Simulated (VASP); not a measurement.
# SnI2 in VASP: one cell, several levels of theory

What does VASP give for SnI2 in the fluorite structure, under +2.0 % equal strain in all directions, the cell held fixed? Runs: PBE, r2SCAN. The results are then set beside those of the unnamed code for the same cell. This is a trial cell built on a prototype, not taken from a measured structure, and it needn't be the compound's ground state.

Program: VASP 6.6.1. PAW datasets, plane waves. The cell comes from a prototype generator: it can be a known phase or a hypothetical one. Spin polarisation is off.

## Step 1: The structure to begin with

The cell comes from an earlier relaxation with r2SCAN in another program.

The symmetry is Fm-3m (No. 225, cubic); a = 7.985 Å in the conventional setting, 42.43 Å³ an atom. Near Sn stand 8 I at 3.46 Å; near I stand 4 Sn at 3.46 Å.

The structure in full:

```cif
data_structure
_symmetry_space_group_name_H-M 'P 1'
_symmetry_Int_Tables_number 1
_cell_length_a 5.6465
_cell_length_b 5.6465
_cell_length_c 5.6465
_cell_angle_alpha 60.000
_cell_angle_beta 60.000
_cell_angle_gamma 60.000
_cell_volume 127.30
loop_
_atom_site_label
_atom_site_type_symbol
_atom_site_fract_x
_atom_site_fract_y
_atom_site_fract_z
_atom_site_occupancy
Sn1 Sn 0.00000 0.00000 0.00000 1
I1 I 0.25000 0.25000 0.25000 1
I2 I 0.75000 0.75000 0.75000 1
```

## Step 2: Single point with PBE

Input file INCAR:

```
ENCUT = 520.000000
SIGMA = 0.020000
EDIFF = 1.00e-07
GGA = PE
PREC = Accurate
IBRION = -1
ISIF = 2
ISMEAR = -1
NBANDS = 21
NELM = 120
NSW = 0
LASPH = .TRUE.
LCHARG = .FALSE.
LWAVE = .FALSE.
LREAL = .FALSE.
```

Input file KPOINTS:

```
KPOINTS created by Atomic Simulation Environment
0
Gamma
6 6 6
0 0 0
```

Input file KPOINTS_OPT:

```
special points
8
Reciprocal
0.0000000000 0.0000000000 0.0000000000 1
0.5000000000 0.0000000000 0.5000000000 1
0.6250000000 0.2500000000 0.6250000000 1
0.3750000000 0.3750000000 0.7500000000 1
0.5000000000 0.5000000000 0.5000000000 1
0.5000000000 0.2500000000 0.7500000000 1
0.0000000000 0.5000000000 0.5000000000 1
0.0000000000 0.2552080000 0.2552080000 1
```

Input file POSCAR:

```
Sn I
 1.0000000000000000
     0.0000000000000000    3.9926904464000001    3.9926904464000001
     3.9926904464000001    0.0000000000000000    3.9926904464000001
     3.9926904464000001    3.9926904464000001    0.0000000000000000
 Sn  I
   1   2
Cartesian
  0.0000000000000000  0.0000000000000000  0.0000000000000000
  1.9963452232000001  1.9963452232000001  1.9963452232000001
  5.9890356695999998  5.9890356695999998  5.9890356695999998
```

Potentials: the recommended PBE PAW datasets, 28 valence electrons in the neutral cell.

The run is started by

```bash
$ mpirun -np 1 vasp_std
```

Standard output, without the iteration lines:

```text
POSCAR found type information on POSCAR SnI
 POSCAR found :  2 types and       3 ions
 LDA part: xc-table for (Slater+PW92), standard interpolation
 POSCAR, INCAR and KPOINTS ok, starting setup
 FFT: planning ... GRIDC
 FFT: planning ... GRID_SOFT
 FFT: planning ... GRID
 WAVECAR not read
 entering main loop
 Start KPOINTS_OPT (optional k-point list driver)
k-point batch [1-8\8]
```

OSZICAR:

```text
N       E                     dE             d eps       ncg     rms          rms(c)
DAV:   1     0.209374036059E+03    0.20937E+03   -0.12199E+04   672   0.128E+03
DAV:   2     0.151460921042E+02   -0.19423E+03   -0.18539E+03   733   0.314E+02
DAV:   3    -0.742793714294E+01   -0.22574E+02   -0.22249E+02   795   0.104E+02
DAV:   4    -0.833183037604E+01   -0.90389E+00   -0.90243E+00   800   0.231E+01
DAV:   5    -0.837142863136E+01   -0.39598E-01   -0.39597E-01   929   0.477E+00    0.345E+00
DAV:   6    -0.803291976485E+01    0.33851E+00   -0.70700E-01   797   0.434E+00    0.211E+00
DAV:   7    -0.801162233728E+01    0.21297E-01   -0.27736E-01   757   0.198E+00    0.106E+00
DAV:   8    -0.801516366223E+01   -0.35413E-02   -0.41864E-02   782   0.144E+00    0.269E-01
DAV:   9    -0.801444977958E+01    0.71388E-03   -0.11561E-02   787   0.611E-01    0.872E-02
DAV:  10    -0.801441232572E+01    0.37454E-04   -0.10922E-03   772   0.192E-01    0.541E-02
DAV:  11    -0.801446336554E+01   -0.51040E-04   -0.19454E-04   760   0.726E-02    0.183E-02
DAV:  12    -0.801446821786E+01   -0.48523E-05   -0.19547E-05   792   0.296E-02    0.176E-02
DAV:  13    -0.801446851758E+01   -0.29972E-06   -0.29592E-06   772   0.854E-03    0.679E-03
DAV:  14    -0.801446783838E+01    0.67920E-06   -0.21434E-06   782   0.109E-02    0.240E-03
DAV:  15    -0.801446776738E+01    0.71005E-07   -0.42525E-07   771   0.401E-03
   1 F= -.80144678E+01 E0= -.80144678E+01  d E =-.240333E-10
       N       E                     dE             ncg
DAV:   1     0.531158685932E+03   -0.49191E+04      341
DAV:   2    -0.986470157174E+03   -0.15176E+04      373
DAV:   3    -0.116292839681E+04   -0.17646E+03      409
DAV:   4    -0.117034801145E+04   -0.74196E+01      401
DAV:   5    -0.117065830078E+04   -0.31029E+00      484
DAV:   6    -0.117066336302E+04   -0.50622E-02      401
DAV:   7    -0.117066372170E+04   -0.35868E-03      516
DAV:   8    -0.117066372971E+04   -0.80166E-05      428
DAV:   9    -0.117066372976E+04   -0.50150E-07      271
```

The lines after F= are the extra pass for the points of KPOINTS_OPT, at fixed density; their E is not a total energy.

From OUTCAR:

```text
k-points           NKPTS =     16   k-points in BZ     NKDIM =     16   number of bands    NBANDS=     21

   NELECT =      28.0000    total number of electrons

   dimension x,y,z NGX =    42 NGY =   42 NGZ =   42
   dimension x,y,z NGXF=    84 NGYF=   84 NGZF=   84

  energy-cutoff  :      520.00
  volume of cell :      127.30
      direct lattice vectors                 reciprocal lattice vectors
     0.000000000  3.992690446  3.992690446    -0.125228842  0.125228842  0.125228842
     3.992690446  0.000000000  3.992690446     0.125228842 -0.125228842  0.125228842
     3.992690446  3.992690446  0.000000000     0.125228842  0.125228842 -0.125228842

 k-points in reciprocal lattice and weights: KPOINTS created by Atomic Simulation Env
   0.00000000  0.00000000  0.00000000       0.005
   0.16666667  0.00000000  0.00000000       0.037
   0.33333333  0.00000000  0.00000000       0.037
   0.50000000  0.00000000  0.00000000       0.019
   0.16666667  0.16666667  0.00000000       0.028
   0.33333333  0.16666667  0.00000000       0.111
   0.50000000  0.16666667  0.00000000       0.111
  -0.33333333  0.16666667  0.00000000       0.111
[... 8 more k-points ...]

 E-fermi :   3.1175

 k-point     1 :       0.0000    0.0000    0.0000
  band No.  band energies     occupation
      1     -18.7035      2.00000
      2     -18.7035      2.00000
      3     -18.6996      2.00000
      4     -18.6996      2.00000
      5     -18.6996      2.00000
      6      -9.4209      2.00000
      7      -8.3239      2.00000
      8      -2.5404      2.00000
      9       0.5822      2.00000
     10       0.5822      2.00000
     11       0.5822      2.00000
     12       1.5337      2.00000
     13       1.5337      2.00000
     14       1.5337      2.00000
     15       4.5116      0.00000
     16       4.5116      0.00000
     17       4.5117      0.00000
     18       8.4654      0.00000
     19       8.4654      0.00000
     20       8.6493      0.00000
     21      12.5537      0.00000

 k-point     2 :       0.1667    0.0000    0.0000
  band No.  band energies     occupation
      1     -18.7035      2.00000
      2     -18.7035      2.00000
      3     -18.6997      2.00000
      4     -18.6995      2.00000
      5     -18.6995      2.00000
      6      -9.3405      2.00000
      7      -8.3859      2.00000
      8      -2.7880      2.00000
      9       0.4332      2.00000
     10       0.5501      2.00000
     11       0.5501      2.00000
     12       1.4471      2.00000
     13       1.4471      2.00000
     14       2.0239      2.00000
     15       4.6345      0.00000
     16       4.7134      0.00000
     17       4.7134      0.00000
     18       8.8503      0.00000
     19       8.8503      0.00000
     20       9.2321      0.00000
     21      11.3685      0.00000

 k-point     3 :       0.3333    0.0000    0.0000
  band No.  band energies     occupation
      1     -18.7035      2.00000
      2     -18.7035      2.00000
      3     -18.7000      2.00000
      4     -18.6993      2.00000
      5     -18.6993      2.00000
      6      -9.1226      2.00000
      7      -8.5656      2.00000
      8      -3.2346      2.00000
      9       0.4835      2.00000
     10       0.5102      2.00000
     11       0.5102      2.00000
     12       1.2538      2.00000
     13       1.2538      2.00000
     14       2.3632      2.00000
     15       5.2126      0.00000
     16       5.2126      0.00000
     17       5.4000      0.00000
     18       9.3806      0.00000
     19       9.6210      0.00000
     20       9.6210      0.00000
     21      11.3802      0.00000

 k-point     4 :       0.5000    0.0000    0.0000
  band No.  band energies     occupation
      1     -18.7035      2.00000
      2     -18.7035      2.00000
      3     -18.7001      2.00000
      4     -18.6992      2.00000
      5     -18.6992      2.00000
      6      -8.8479      2.00000
      7      -8.8206      2.00000
      8      -3.4369      2.00000
      9       0.5043      2.00000
     10       0.5043      2.00000
     11       0.5673      2.00000
     12       1.1468      2.00000
     13       1.1468      2.00000
     14       2.3893      2.00000
     15       5.5309      0.00000
     16       5.5309      0.00000
     17       6.0044      0.00000
     18       9.1607      0.00000
     19       9.6975      0.00000
     20       9.6975      0.00000
     21      11.4315      0.00000

[... the tables of k-points 5 to 16 left out ...]

  Total       -0.8728787     -0.8728787     -0.8728787      0.0000000      0.0000000      0.0000000
  in kB      -10.9859486    -10.9859486    -10.9859486      0.0000000      0.0000000      0.0000000
  external PRESSURE =     -10.9859486 kB  Pullay stress =       0.0000000 kB

 POSITION                                       TOTAL-FORCE (eV/Angst)
 -----------------------------------------------------------------------------------
      0.00000      0.00000      0.00000         0.000000      0.000000      0.000000
      1.99635      1.99635      1.99635        -0.000000      0.000000      0.000000
      5.98904      5.98904      5.98904        -0.000000     -0.000000     -0.000000
 -----------------------------------------------------------------------------------
    total drift:                               -0.000000      0.000000      0.000000

  FREE ENERGIE OF THE ION-ELECTRON SYSTEM (eV)
  ---------------------------------------------------
  free  energy   TOTEN  =        -8.0144677674 eV

  energy  without entropy=       -8.0144677674  energy(sigma->0) =       -8.01446777
```

Hardware: 1 MPI rank of Intel Xeon Platinum 8488C, shared host.

The levels at the points of KPOINTS_OPT are read from vasprun.xml.

Near the gap, in eV above the top of the last filled band v; c is the band after it:

| point | v−1 | v | c | c+1 |
| --- | --- | --- | --- | --- |
| Γ | -1.18 | -1.18 | 1.80 | 1.80 |
| X | -0.31 | 0.00 | 1.65 | 3.49 |
| U | -0.67 | -0.10 | 2.62 | 3.06 |
| K | -0.67 | -0.10 | 2.62 | 3.06 |
| L | -1.57 | -0.33 | 2.82 | 2.82 |
| W | -0.19 | -0.13 | 2.91 | 2.91 |

PBE gives an indirect gap of 1.47 eV, from (0.50, 0.50, 0.00) to (0.00, 0.26, 0.26); the least direct gap is 1.65 eV. The pressure is -1.10 GPa; the forces vanish within 0.01 eV/Å.

## Step 3: Single point with r2SCAN

Input file INCAR:

```
ENCUT = 520.000000
SIGMA = 0.010000
EDIFF = 1.00e-07
ALGO = Normal
METAGGA = R2SCAN
PREC = Accurate
IBRION = -1
ISIF = 2
ISMEAR = 0
NBANDS = 21
NELM = 120
NSW = 0
LASPH = .TRUE.
LCHARG = .FALSE.
LWAVE = .FALSE.
LREAL = .FALSE.
```

KPOINTS is that of step 2.

KPOINTS_OPT is that of step 2.

POSCAR is that of step 2.

The run is started by

```bash
$ mpirun -np 1 vasp_std
```

Standard output, without the iteration lines:

```text
POSCAR found type information on POSCAR SnI
 POSCAR found :  2 types and       3 ions
 -----------------------------------------------------------------------------
|                                                                             |
|                                                                             |
|     You enforced a specific xc type in the INCAR file but a different       |
|     I HOPE YOU KNOW WHAT YOU ARE DOING!                                     |
|                                                                             |
 -----------------------------------------------------------------------------

 LDA part: xc-table for (None), standard interpolation
 POSCAR, INCAR and KPOINTS ok, starting setup
 FFT: planning ... GRIDC
 FFT: planning ... GRID_SOFT
 FFT: planning ... GRID
 WAVECAR not read
 entering main loop
 Start KPOINTS_OPT (optional k-point list driver)
k-point batch [1-8\8]
```

OSZICAR:

```text
N       E                     dE             d eps       ncg     rms          rms(c)
DAV:   1     0.141005344437E+03    0.14101E+03   -0.12399E+04   672   0.131E+03
DAV:   2    -0.562295211574E+02   -0.19723E+03   -0.18838E+03   733   0.320E+02
DAV:   3    -0.790138104221E+02   -0.22784E+02   -0.22444E+02   795   0.106E+02
DAV:   4    -0.798869559226E+02   -0.87315E+00   -0.87176E+00   795   0.231E+01
DAV:   5    -0.799235882240E+02   -0.36632E-01   -0.36631E-01   948   0.467E+00    0.357E+00
DAV:   6    -0.749446549562E+02    0.49789E+01   -0.13859E+00   747   0.129E+01    0.284E+00
DAV:   7    -0.749213197452E+02    0.23335E-01   -0.49723E-01   787   0.318E+00    0.107E+00
DAV:   8    -0.749293835435E+02   -0.80638E-02   -0.61254E-02   747   0.133E+00    0.881E-01
DAV:   9    -0.749325057043E+02   -0.31222E-02   -0.49209E-03   777   0.650E-01    0.238E-01
DAV:  10    -0.749332007651E+02   -0.69506E-03   -0.12298E-03   767   0.204E-01    0.108E-01
DAV:  11    -0.749333891037E+02   -0.18834E-03   -0.42708E-04   757   0.116E-01    0.190E-02
DAV:  12    -0.749333824158E+02    0.66879E-05   -0.34521E-05   797   0.560E-02    0.792E-03
DAV:  13    -0.749333823264E+02    0.89425E-07   -0.88747E-06   752   0.224E-02    0.196E-03
DAV:  14    -0.749333817264E+02    0.59995E-06   -0.74816E-07   841   0.596E-03    0.160E-03
DAV:  15    -0.749333812961E+02    0.43037E-06   -0.83794E-08   549   0.270E-03    0.387E-04
DAV:  16    -0.749333813265E+02   -0.30427E-07   -0.10156E-08   456   0.960E-04
   1 F= -.74933381E+02 E0= -.74933381E+02  d E =-.109179E-85
       N       E                     dE             ncg
DAV:   1     0.467356559505E+03   -0.49829E+04      341
DAV:   2    -0.110766570492E+04   -0.15750E+04      373
DAV:   3    -0.128861379833E+04   -0.18095E+03      396
DAV:   4    -0.129608362272E+04   -0.74698E+01      401
DAV:   5    -0.129639932307E+04   -0.31570E+00      474
DAV:   6    -0.129640479904E+04   -0.54760E-02      422
DAV:   7    -0.129640508360E+04   -0.28456E-03      503
DAV:   8    -0.129640508547E+04   -0.18728E-05      449
DAV:   9    -0.129640508549E+04   -0.23375E-07      268
```

Parts of OUTCAR:

```text
k-points           NKPTS =     16   k-points in BZ     NKDIM =     16   number of bands    NBANDS=     21

   NELECT =      28.0000    total number of electrons

   dimension x,y,z NGX =    42 NGY =   42 NGZ =   42
   dimension x,y,z NGXF=    84 NGYF=   84 NGZF=   84

  energy-cutoff  :      520.00
  volume of cell :      127.30
      direct lattice vectors                 reciprocal lattice vectors
     0.000000000  3.992690446  3.992690446    -0.125228842  0.125228842  0.125228842
     3.992690446  0.000000000  3.992690446     0.125228842 -0.125228842  0.125228842
     3.992690446  3.992690446  0.000000000     0.125228842  0.125228842 -0.125228842

 k-points in reciprocal lattice and weights: KPOINTS created by Atomic Simulation Env
   0.00000000  0.00000000  0.00000000       0.005
   0.16666667  0.00000000  0.00000000       0.037
   0.33333333  0.00000000  0.00000000       0.037
   0.50000000  0.00000000  0.00000000       0.019
   0.16666667  0.16666667  0.00000000       0.028
   0.33333333  0.16666667  0.00000000       0.111
   0.50000000  0.16666667  0.00000000       0.111
  -0.33333333  0.16666667  0.00000000       0.111
[... 8 more k-points ...]

 E-fermi :   2.5804

 k-point     1 :       0.0000    0.0000    0.0000
  band No.  band energies     occupation
      1     -19.6177      2.00000
      2     -19.6177      2.00000
      3     -19.6159      2.00000
      4     -19.6158      2.00000
      5     -19.6158      2.00000
      6     -10.0673      2.00000
      7      -8.8897      2.00000
      8      -2.7667      2.00000
      9       0.2620      2.00000
     10       0.2620      2.00000
     11       0.2620      2.00000
     12       1.2450      2.00000
     13       1.2450      2.00000
     14       1.2450      2.00000
     15       4.4937      0.00000
     16       4.4937      0.00000
     17       4.4937      0.00000
     18       8.7311      0.00000
     19       8.7520      0.00000
     20       8.7520      0.00000
     21      12.8455      0.00000

 k-point     2 :       0.1667    0.0000    0.0000
  band No.  band energies     occupation
      1     -19.6177      2.00000
      2     -19.6177      2.00000
      3     -19.6160      2.00000
      4     -19.6157      2.00000
      5     -19.6157      2.00000
      6      -9.9815      2.00000
      7      -8.9567      2.00000
      8      -3.0445      2.00000
      9       0.1250      2.00000
     10       0.2336      2.00000
     11       0.2336      2.00000
     12       1.1541      2.00000
     13       1.1541      2.00000
     14       1.7471      2.00000
     15       4.6464      0.00000
     16       4.7065      0.00000
     17       4.7065      0.00000
     18       9.1432      0.00000
     19       9.1432      0.00000
     20       9.2916      0.00000
     21      11.6310      0.00000

 k-point     3 :       0.3333    0.0000    0.0000
  band No.  band energies     occupation
      1     -19.6177      2.00000
      2     -19.6177      2.00000
      3     -19.6163      2.00000
      4     -19.6155      2.00000
      5     -19.6155      2.00000
      6      -9.7489      2.00000
      7      -9.1507      2.00000
      8      -3.5372      2.00000
      9       0.1965      2.00000
     10       0.2007      2.00000
     11       0.2007      2.00000
     12       0.9538      2.00000
     13       0.9538      2.00000
     14       2.1199      2.00000
     15       5.2276      0.00000
     16       5.2276      0.00000
     17       5.4564      0.00000
     18       9.3616      0.00000
     19       9.8947      0.00000
     20       9.8947      0.00000
     21      11.6946      0.00000

 k-point     4 :       0.5000    0.0000    0.0000
  band No.  band energies     occupation
      1     -19.6177      2.00000
      2     -19.6177      2.00000
      3     -19.6165      2.00000
      4     -19.6154      2.00000
      5     -19.6154      2.00000
      6      -9.4542      2.00000
      7      -9.4255      2.00000
      8      -3.7576      2.00000
      9       0.1986      2.00000
     10       0.1986      2.00000
     11       0.2880      2.00000
     12       0.8430      2.00000
     13       0.8430      2.00000
     14       2.1681      2.00000
     15       5.5583      0.00000
     16       5.5584      0.00000
     17       6.0740      0.00000
     18       9.1270      0.00000
     19       9.9115      0.00000
     20       9.9115      0.00000
     21      11.8773      0.00000

[... the tables of k-points 5 to 16 left out ...]

  Total       -1.1796775     -1.1796775     -1.1796775     -0.0000000      0.0000000     -0.0000000
  in kB      -14.8472826    -14.8472826    -14.8472826     -0.0000000      0.0000000     -0.0000000
  external PRESSURE =     -14.8472826 kB  Pullay stress =       0.0000000 kB

 POSITION                                       TOTAL-FORCE (eV/Angst)
 -----------------------------------------------------------------------------------
      0.00000      0.00000      0.00000         0.000000     -0.000000     -0.000000
      1.99635      1.99635      1.99635         0.000000      0.000000      0.000000
      5.98904      5.98904      5.98904        -0.000000     -0.000000     -0.000000
 -----------------------------------------------------------------------------------
    total drift:                               -0.000000      0.000000      0.000000

  FREE ENERGIE OF THE ION-ELECTRON SYSTEM (eV)
  ---------------------------------------------------
  free  energy   TOTEN  =       -74.9333813265 eV

  energy  without entropy=      -74.9333813265  energy(sigma->0) =      -74.93338133
```

Hardware: 1 MPI rank of Intel Xeon Platinum 8488C, shared host.

The levels at the points of KPOINTS_OPT are read from vasprun.xml.

Near the gap, in eV above the top of the last filled band v; c is the band after it:

| point | v−1 | v | c | c+1 |
| --- | --- | --- | --- | --- |
| Γ | -1.20 | -1.20 | 2.05 | 2.05 |
| X | -0.32 | 0.00 | 2.02 | 3.81 |
| U | -0.69 | -0.10 | 2.95 | 3.39 |
| K | -0.69 | -0.10 | 2.95 | 3.39 |
| L | -1.60 | -0.27 | 3.12 | 3.12 |
| W | -0.20 | -0.13 | 3.22 | 3.25 |

Gap with r2SCAN: 1.78 eV, valence top at X, conduction bottom at (0.00, 0.26, 0.26). Least direct gap: 2.02 eV. Pressure: -1.48 GPa; the forces vanish within 0.01 eV/Å.

## Step 4: What came out

```
 level  gap (eV)  pressure (GPa)  unnamed: gap (eV)  unnamed: pressure (GPa)
   PBE      1.47           -1.10              1.47                   -1.09
r2SCAN      1.78           -1.48              1.78                   -1.46
```

In words: The gap runs from 1.47 eV (PBE) to 1.78 eV (r2SCAN). Spin-orbit coupling is left out, though the cell holds I (Z = 53); in an element this heavy it can shift bands and gaps by tenths of an eV. The two programs agree on the gap within 0.01 eV, far less than the spread between functionals. Datasets and cutoffs are each program's own. VASP's cell holds 28 valence electrons and the unnamed code's 48.

Wall time of the runs with 3 atoms in the input: PBE single point, 48 s; r2SCAN single point, 2.7 min. They ran on one MPI rank of Intel Xeon Platinum 8488C. This isn't a like-for-like benchmark. The machines were shared with other jobs, which can slow a run.
